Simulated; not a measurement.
## From K₂SnBr₆ to Cs2SnBr6

```
CELL_PARAMETERS angstrom
0.00000 5.23592 5.23592
5.23592 0.00000 5.23592
5.23592 5.23592 0.00000
ATOMIC_POSITIONS crystal
Br 0.74535 0.25465 0.25465
Br 0.25465 0.74535 0.25465
Br 0.25465 0.74535 0.74535
Br 0.74535 0.25465 0.74535
Br 0.25465 0.25465 0.74535
Br 0.74535 0.74535 0.25465
Sn 0.50000 0.50000 0.50000
K 0.25000 0.25000 0.25000
K 0.75000 0.75000 0.75000
```

All energies were calculated with an electronic-structure code (PBEsol; 420 eV; 4×4×4 Γ-centred mesh; fermi-dirac occupations of width 0.100 eV). Spin: none. Single points at fixed atoms.

Now every K is replaced by Cs on the same fractional sites, and the cell goes from 31.90 to 34.93 Å³ an atom (a = 7.633 Å, b = 7.633 Å, c = 7.633 Å, α = 60.00°, β = 60.00°, γ = 60.00°; 4×4×4 Γ-centred mesh, fermi-dirac occupations of width 0.100 eV).

Problem. Give the results for both cells and read them.

Solution. The runs give:

| quantity | K₂SnBr₆ | Cs2SnBr6 |
| --- | --- | --- |
| gap on the mesh (eV) | 1.31 | 1.07 |
| pressure (GPa) | 1.2 | -0.5 |
| formation energy (eV/atom) | -1.164 | -1.258 |

Mean Bader charges in e: K +0.88 becomes Cs +0.84; Br -0.57 → -0.54, Sn +1.65 → +1.59. Cs is about as electronegative as K (Pauling 0.79 against 0.82), and the charges barely move. The gap on the mesh goes from 1.31 to 1.07 eV.

Origins: K2SnBr6, a known structure type with other elements put in, at an estimated volume; Cs2SnBr6, a known structure type with other elements put in, at an estimated volume. An invented cell need not be a known compound.

Caveats: atoms and cells are not relaxed; no spin-orbit coupling, which can shift gaps by tenths of an eV; pressure is positive in compression; a dash marks a value that doesn't apply or isn't given.

Time and hardware: two timed runs behind this (inputs of 9 atoms) took 73 s of wall time each, on one thread of Arm Neoverse V2 (where recorded). Some hosts were shared with other jobs. The program was a development build.
